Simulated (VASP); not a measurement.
A run of VASP 6.6.1 is set up as follows.

File POSCAR:

```
AgI
1.0
    0.0000000000      3.0625533078      3.0625533078
    3.0625533078      0.0000000000      3.0625533078
    3.0625533078      3.0625533078      0.0000000000
Ag I
1 1
Direct
    0.0000000000      0.0000000000      0.0000000000
    0.5000000000      0.5000000000      0.5000000000
```

The input INCAR.step1:

```
  PREC = Accurate
  ENCUT = 520
  EDIFF = 1E-5
  ISMEAR = 0
  SIGMA = 0.01
  LREAL = False
  LASPH = True
  NELM = 100
  ALGO = Normal
  ISIF = 2
  LWAVE = True
  LCHARG = False
  GGA = PE
  NBANDS = 16
```

Contents of INCAR.step2:

```
  PREC = Accurate
  ENCUT = 520
  EDIFF = 1E-7
  ISMEAR = 0
  SIGMA = 0.01
  LREAL = False
  LASPH = True
  NELM = 100
  ALGO = Normal
  ISIF = 2
  LWAVE = False
  LCHARG = False
  METAGGA = R2SCAN
  LHFCALC = True
  AEXX = 0.1
  LMIXTAU = True
  PRECFOCK = Normal
  HFRCUT = -1
  ISTART = 1
  NBANDS = 16
```

Contents of KPOINTS:

```
Automatic mesh
0
Gamma
  6 6 6
```

Potentials or basis: VASP PAW PBE potentials, release 64 (Ag, I).

Command:

```bash
$ cat potpaw_PBE.64/Ag/POTCAR potpaw_PBE.64/I/POTCAR > POTCAR
$ cp INCAR.step1 INCAR
$ mpirun -np 1 vasp_std > vasp.out
$ cp INCAR.step2 INCAR
$ mpirun -np 1 vasp_std > vasp.out
```

Task: Estimate the pressure.

Result: 0.0 GPa.

Task: Predict the band gap on the k mesh.

Result: 1.81 eV, indirect (least direct gap 3.60 eV).

Caveat: the PAW data sets were made with another functional, which shifts forces and pressure a little; spin-orbit coupling is left out, which moves the levels of the heavy elements. A k mesh can miss the band edges.

Timing: the r2SCANh single point behind this (2 atoms in its input) took 79 min of wall time on one MPI rank of Intel Xeon Platinum 8488C (Sapphire Rapids). The host was shared with other jobs, which can slow a run.
